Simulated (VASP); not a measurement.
Set up this calculation in VASP 6.6.1, as the native input.

- Task: relaxation of the atoms
- Functional: PBE
- Dispersion: D3
- Potentials or basis: VASP PAW PBE potentials, release 64 (N)
- Cutoff: 400 eV
- k mesh: 1 × 1 × 1
- Occupations: gaussian, width 0.01 eV
- Spin: no spin polarisation
- Atoms held fixed (from 0): [0]
- Further INCAR settings: ALGO = Normal; EDIFF = 1e-06; ISYM = 0; IBRION = 2; EDIFFG = -0.03; NSW = 120

The structure of N2 lies in POSCAR:

```
N
1.0
   11.4414717937      0.0000000000      0.0000000000
    0.0000000000     11.9414717937      0.0000000000
    0.0000000000      0.0000000000     12.4414717937
N
2
Selective dynamics
Direct
    0.5214622657      0.5159199176      0.4621639703  F F F
    0.4785377343      0.4924542595      0.5378360297  T T T
```

The input as run:

INCAR

```
  PREC = Accurate
  ENCUT = 400
  EDIFF = 1E-6
  ISMEAR = 0
  SIGMA = 0.01
  LREAL = False
  LASPH = True
  NELM = 100
  ALGO = Normal
  ISIF = 2
  LWAVE = False
  LCHARG = False
  GGA = PE
  IVDW = 11
  IBRION = 2
  NSW = 120
  EDIFFG = -0.03
  ISYM = 0
```

KPOINTS

```
regular mesh
0
Gamma
  1 1 1
```

Potentials or basis: VASP PAW PBE potentials, release 64 (N).

The run is started by

```sh
$ cat potpaw_PBE.64/N/POTCAR > POTCAR
$ mpirun -np 1 vasp_gam > vasp.out
```

Results of the run:

```yaml
Energy_gained_by_relaxing: 14.1 meV/atom
Ionic_steps: 4
Gap_between_the_frontier_levels: 8.02 eV
Dispersion_energy_per_atom: 0.000 eV
```

Caveat: the standard files for N, O and F lose accuracy on very short bonds.

Run time: 96 s on 1 thread of Intel(R) Xeon(R) 6975P-C (Granite Rapids), on a shared host, peak memory 1 GiB.
